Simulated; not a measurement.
The calculation used an electronic-structure code, DFT PBE, scalar-relativistic, plane waves, PAW. Settings: cutoff 420 eV, Γ-centred meshes spaced at most about 0.3 Å⁻¹, and about 0.25 Å⁻¹ or finer for metals (2π included), Gaussian smearing. No spin polarisation in the final relaxations.

These are static total energies at zero pressure. All come from trial cells, and lower structures may exist.

Question: Which of these relaxed structures of Zn3CdTe4 is the lowest in energy?
A. Space group Pmm2 (No. 25), orthorhombic, a = 4.438 Å, b = 8.899 Å, c = 6.294 Å. Zn on a site of symmetry m is surrounded by 4 Te at 2.69 Å; around Zn on a site of symmetry mm2 lie 4 Te at 2.67–2.70 Å; around Cd lie 4 Te at 2.83–2.84 Å; around Te on a site of symmetry m lie 3 Zn at 2.67–2.69 Å and 1 Cd at 2.84 Å; 2 more sites not described.
B. Space group P4/mmm (No. 123), tetragonal, a = 4.162 Å, c = 11.698 Å. Zn on a site of symmetry 4mm has 6 Te at 2.87–2.98 Å; around Zn on a site of symmetry 4/mmm lie 6 Te at 2.80–2.94 Å; Cd has 6 Te at 2.94–3.05 Å; Te on a site of symmetry 4/mmm has 6 Zn at 2.87–2.94 Å; 2 more sites not described.
C. Space group P3m1 (No. 156), trigonal, a = 4.432 Å, c = 14.649 Å. Zn on its first site has 4 Te at 2.68–2.70 Å; around Zn on its second site lie 4 Te at 2.68–2.70 Å; Cd is surrounded by 4 Te at 2.80–2.85 Å; around Te on its first site lie 3 Zn at 2.70 Å and 1 Cd at 2.85 Å; 4 more sites not described.

Answer: A. It has Zn and Cd ordered on zinc blende sites, space group Pmm2 (No. 25); the next, C, with Zn and Cd ordered on wurtzite sites, space group P3m1 (No. 156), lies 13 meV/atom higher. Counting Te atoms around Cd and Zn (those within 1.25 times the shortest such distance or 1.15 times the sum of covalent radii, 1.27 where that leaves under three), the lowest and the next both have Zn 4, Cd 4.

The k mesh leaves some 4 meV/atom of noise in the energy of each metallic cell. Spin–orbit coupling, which can matter for Te, is left out. With atoms moved at random, Pmm2 came back. Other cells relaxed within their symmetry can be saddle points. Some candidate types were left out of the draw beforehand, so a known form may be missing.

Time and hardware: 3 of the runs behind this (PBE cell relaxation; inputs of 8 atoms) took 65 s to 3.6 min of wall time each, on one thread of Intel Xeon 6975P-C (Granite Rapids). Launch command: `dft run input.yaml --threads 1 --pin off --max-ram 2560MiB --backend cpu --events-out ev --progress --plain --runs-dir out`. The hosts were shared, so the times are rough. The program was a development build.
